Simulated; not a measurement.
# Energy ranking of HfSi3W structures

The calculation used DFT PBE, scalar-relativistic, plane waves, PAW. All cells share a 420 eV cutoff and Γ-centred k meshes spaced at most about 0.3 Å⁻¹ (about 0.25 or finer for metals, 2π included). No spin polarisation.

Energies over the elements count from the elements' standard structures at the same level, with no fitted energy shifts.

These are static total energies at zero pressure. The comparison covers the computed candidates alone. Spin–orbit coupling, which can matter for Hf and W, is left out.

Invented guesses were relaxed alike, and ends that match in structure were merged. ΔE counts from the first row. Coordination counts Si atoms around Hf and W (those within 1.25 times the shortest such distance or 1.15 times the sum of covalent radii; a plus sign parts nearer from farther groups).

```tsv
#	reached from	type and space group	atoms	Å³/atom	coordination	ΔE (meV/atom)	gap on mesh (eV)
1	a cell proposed by chemical analogy	I4mm (No. 107)	5	15.3	Hf 9, W 9	0	0.00
2	CeAl3Pd type (I-4m2)	I-4m2 (No. 119)	5	15.5	Hf 8+4, W 8	94	0.00
3	random cell	I4mm (No. 107)	5	15.8	Hf 1+5, W 1+4+1	107	0.00
4	Mg3BiSb type (P3m1)	P3m1 (No. 156)	5	17.0	Hf 7, W 7	135	0.00
```

The lowest: Space group I4mm (No. 107), tetragonal, a = 3.203 Å, c = 14.928 Å. Hf has 9 Si at 2.83–2.94 Å, 4 Hf at 3.20 Å and 1 W at 3.21 Å; around Si on its first site lie 4 W at 2.64 Å, 1 Si at 2.66 Å, 4 Hf at 2.93 Å and 4 Si at 3.20 Å; Si on its second site is surrounded by 1 W at 2.56 Å, 4 Si at 2.59 Å and 4 Hf at 2.83 Å; Si on its third site is surrounded by 5 Si at 2.59–2.66 Å, 4 W at 2.62 Å, 1 Hf at 2.94 Å and 4 Si at 3.20 Å; around W lie 9 Si at 2.56–2.64 Å, 4 W at 3.20 Å and 1 Hf at 3.21 Å. Its energy over the elements is −0.27 eV/atom. Whether it is stable depends on the other phases of the system, which aren't compared here. An observed structure of this formula, if there is one, may be missing.

```yaml
crystal:
  lattice:
    - [-1.60157, 1.60157, 7.46412]
    - [1.60157, -1.60157, 7.46412]
    - [1.60157, 1.60157, -7.46412]
  atoms:
    - { symbol: Hf, position: [0.00591, 0.00591, 0.00000] }
    - { symbol: Si, position: [0.38118, 0.38118, 0.00000] }
    - { symbol: Si, position: [0.61910, 0.61910, 0.00000] }
    - { symbol: Si, position: [0.20300, 0.20300, 0.00000] }
    - { symbol: W, position: [0.79080, 0.79080, 0.00000] }
```

The second: Space group I-4m2 (No. 119), tetragonal, a = 3.681 Å, c = 11.475 Å. Hf has 8 Si at 2.85 Å, 4 Si at 3.41 Å and 4 W at 3.41 Å; around Si on a site of symmetry 2mm lie 1 Si at 2.30 Å, 2 Si at 2.52 Å, 2 W at 2.52 Å and 4 Hf at 2.85 Å; Si on a site of symmetry -4m2 is surrounded by 4 Si at 2.52 Å and 4 W at 2.60 Å; W is surrounded by 8 Si at 2.52–2.60 Å and 4 Hf at 3.41 Å. Counting Si atoms around Hf and W, the first has Hf 9, W 9 and the second has Hf 8+4, W 8. The second holds Si–Si bonds in all directions (shortest 2.30 Å); in the first the shortest Si–Si distance is 2.59 Å, near bonding range too. Cells relaxed within their symmetry can be saddle points. Some structure types and database cells were kept out of the candidates from the start, so a known form may be missing.
